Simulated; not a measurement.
Theory: DFT PBE, scalar-relativistic, plane waves, PAW. All cells share a 420 eV cutoff and Γ-centred k meshes spaced at most about 0.3 Å⁻¹ (about 0.25 or finer for metals, 2π included). No spin polarisation.

Each guess is relaxed in cell and atoms at zero pressure, on a coarse mesh first where it starts far from rest and then on a converged one. The steps can't lower the symmetry of the start, but it can rise. Energies are static (0 K, no zero-point motion).

Two unrelaxed guesses for MgPbBr3:

A.

```
CELL_PARAMETERS angstrom
5.14803 0.00000 0.00000
0.00000 5.14803 0.00000
0.00000 0.00000 5.14803
ATOMIC_POSITIONS crystal
Mg 0.50000 0.50000 0.50000
Pb 0.00000 0.00000 0.00000
Br 0.00000 0.50000 0.50000
Br 0.50000 0.00000 0.50000
Br 0.50000 0.50000 0.00000
```

B.

```
CELL_PARAMETERS angstrom
4.31582 0.00000 0.00000
0.00000 4.31582 0.00000
0.00000 0.00000 8.59628
ATOMIC_POSITIONS crystal
Mg 0.50000 0.50000 0.00000
Pb 0.00000 0.00000 0.00000
Br 0.00000 0.00000 0.71510
Br 0.00000 0.00000 0.28490
Br 0.00000 0.00000 0.50000
```

Question: Which guess leads to the lower structure, and by how much?

Answer: A ends lower, by 0.75 eV/atom. A: Pm-3m at 27.3 Å³/atom → Pm-3m (cubic perovskite type) at 29.4 Å³/atom; B: P4/mmm at 32.0 Å³/atom → P4/mmm at 40.3 Å³/atom. Counting Br atoms around Mg and Pb (those within 1.25 times the shortest such distance or 1.15 times the sum of covalent radii; the shortest distance is added where it is long for a bond), the end of A has Mg 6, Pb 12 from 3.7 Å and the end of B has Mg 8 from 4.2 Å, Pb 2. The end of B holds Br–Br units of three or more atoms (shortest 2.62 Å); in the end of A the shortest Br–Br distance is 3.73 Å. End of A. Conventional cell: a = 5.280 Å. Around Mg lie 6 Br at 2.64 Å; around Pb lie 12 Br at 3.73 Å (long contacts); Br has 2 Mg at 2.64 Å, 4 Pb at 3.73 Å and 8 Br at 3.73 Å. End of B. Conventional cell: a = 4.288 Å, c = 10.957 Å. Mg is surrounded by 4 Pb at 3.03 Å; Pb is surrounded by 2 Br at 2.85 Å and 4 Mg at 3.03 Å; around Br on a site of symmetry 4mm lie 1 Br at 2.62 Å and 1 Pb at 2.85 Å; 1 more site not described.

Ends held by symmetry can be saddle points. These runs have no spin–orbit coupling, which can matter for Pb. In Pm-3m, P4/mmm an odd number of electrons in the primitive cell allows no gap without spin; a larger cell or a magnetic state could open one.
